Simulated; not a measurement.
**ZnS, before and after**

A trial structure of ZnS was built thus: random cell by space group and Wyckoff sites (Pm-3m, No. 221). Lengths were set from tabulated atomic sizes, so they are only a guess.

start.cif

```cif
data_structure
_symmetry_space_group_name_H-M 'P 1'
_symmetry_Int_Tables_number 1
_cell_length_a 2.9740
_cell_length_b 2.9740
_cell_length_c 2.9740
_cell_angle_alpha 90.000
_cell_angle_beta 90.000
_cell_angle_gamma 90.000
_cell_volume 26.30
loop_
_atom_site_label
_atom_site_type_symbol
_atom_site_fract_x
_atom_site_fract_y
_atom_site_fract_z
_atom_site_occupancy
Zn1 Zn 0.00000 0.00000 0.00000 1
S1 S 0.50000 0.50000 0.50000 1
```

Level of theory: DFT PBE, scalar-relativistic, plane waves, PAW. Cutoff 420 eV, Gaussian smearing, Γ-centred meshes. Cell and atoms relax first on a coarse mesh and then on a finer one. In between, the cell is made exact in the group found at 0.06 Å. In metals the finer mesh still leaves noise of several meV/atom or more. The steps can't lower the symmetry of their start. No spin polarisation.

end.cif

```cif
data_structure
_symmetry_space_group_name_H-M 'P 1'
_symmetry_Int_Tables_number 1
_cell_length_a 3.1965
_cell_length_b 3.1965
_cell_length_c 3.1965
_cell_angle_alpha 90.000
_cell_angle_beta 90.000
_cell_angle_gamma 90.000
_cell_volume 32.66
loop_
_atom_site_label
_atom_site_type_symbol
_atom_site_fract_x
_atom_site_fract_y
_atom_site_fract_z
_atom_site_occupancy
Zn1 Zn 0.00000 0.00000 0.00000 1
S1 S 0.50000 0.50000 0.50000 1
```

The symmetry stays Pm-3m (No. 221). The end has the caesium chloride type. The volume per atom grows by 24.2 %, from 13.2 to 16.3 Å³. The shortest distance goes from 2.58 Å (Zn–S) to 2.77 Å (Zn–S). The energy falls by about 0.21 eV/atom (the start's value is from the coarse mesh).

```yaml
Volume_per_atom: 16.33 Å³
Density: 4.95 g/cm³
Energy_over_the_elements: +0.15 eV/atom
Gap_on_the_18×18×18_mesh_of_the_2-atom_cell: 0 eV (a metal)
```

Energies over the elements count from the elements' standard structures at the same level, with no fitted energy shifts. It can't be a ground state, since the elements alone are lower.

The last run used Gaussian smearing of 0.10 eV. The cell is a metal run without spin; a magnetic state may lie lower. The reference form of S is held partly by dispersion forces, which this level lacks. Symmetry constrained the relaxation, so the result can be a saddle point. In all, the 3 runs took 23 s on 1 thread of Arm Neoverse V1, on a shared host. Another cell of ZnS relaxed alike, in P6_422, lies 0.78 eV/atom lower, so this cell isn't the stable form at this level.
